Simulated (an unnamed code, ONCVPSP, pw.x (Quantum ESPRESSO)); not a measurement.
**What a changed setting does to a pw.x run (bcc Ta)**

Potential: optimised norm-conserving Vanderbilt (ONCV), ONCVPSP 4.0.1.1 (patched build), PBE; core [Kr] 4d10 4f14, reference 5s2 5p6 5d3 6s1; waves: 5s+6s: rc 1.60 bohr, ncon 4, nbas 9, qcut 6.4 1/bohr, 2 projectors; 5p: rc 1.70 bohr, ncon 4, nbas 8, qcut 6.3 1/bohr, 3 projectors, debl 2.6 Ha; 5d: rc 2.65 bohr, ncon 3, nbas 7, qcut 5 1/bohr, 1 projector; local part: polynomial inside 1.00 bohr (lpopt 2, dvloc0 1 Ha); core correction: polynomial model core, fcfact 0.75.

The reference run (k-mesh 14³, cutoffs 60/240 Ry, Fermi–Dirac 0.01 Ry, mixing_beta 0.4, conv_thr 1e-9, no spin) gives -0.06 GPa at 18.192 Å³/atom, where all-electron LAPW gives 1.22 GPa. This run, with its own iteration cap, changes electron_maxstep to 2, a wrong or extreme entry chosen on purpose.

```
&control
  calculation='scf', prefix='x', pseudo_dir='./', outdir='./tmp', tstress=.true., disk_io='none'
/
&system
  ibrav=0, nat=1, ntyp=1, ecutwfc=60, ecutrho=240, nbnd=14,
  occupations='smearing', smearing='fd', degauss=0.01
/
&electrons
  conv_thr=1e-09, mixing_beta=0.4, electron_maxstep=2
/
ATOMIC_SPECIES
Ta 1.0 Ta.UPF
CELL_PARAMETERS angstrom
  -1.65681297 1.65681297 1.65681297
  1.65681297 -1.65681297 1.65681297
  1.65681297 1.65681297 -1.65681297
ATOMIC_POSITIONS crystal
Ta 0.0000 0.0000 0.0000
K_POINTS automatic
14 14 14 0 0 0
```

```bash
pw.x < Ta.scf.in > Ta.scf.out
```

Question: How does the run end?

Answer: It does not reach self-consistency within its iteration cap.

```
Message from routine setup:
     using ibrav=0 with symmetry is DISCOURAGED, use correct ibrav instead
     lattice parameter (alat)  =       5.4229  a.u.
     unit-cell volume          =     122.7657 (a.u.)^3
     number of electrons       =        13.00
     number of Kohn-Sham states=           14
     kinetic-energy cutoff     =      60.0000  Ry
     charge density cutoff     =     240.0000  Ry
     scf convergence threshold =      1.0E-09
     Exchange-correlation= PBE
     number of k points=   104  Fermi-Dirac smearing, width (Ry)=  0.0100
     iteration #  1     ecut=    60.00 Ry     beta= 0.40
     total energy              =    -156.81417276 Ry
     estimated scf accuracy    <       0.61784444 Ry
     iteration #  2     ecut=    60.00 Ry     beta= 0.40
     total energy              =    -156.79752672 Ry
     estimated scf accuracy    <       0.09084987 Ry
     convergence NOT achieved after   2 iterations: stopping
     Message from routine punch:
     Nothing written, as per user request (disk_io='none')
```

The run took about 9.5 s on one core of a shared host (Neoverse-N1, 64 threads, 124 GiB, load 48).

Quantum ESPRESSO was version 7.5.
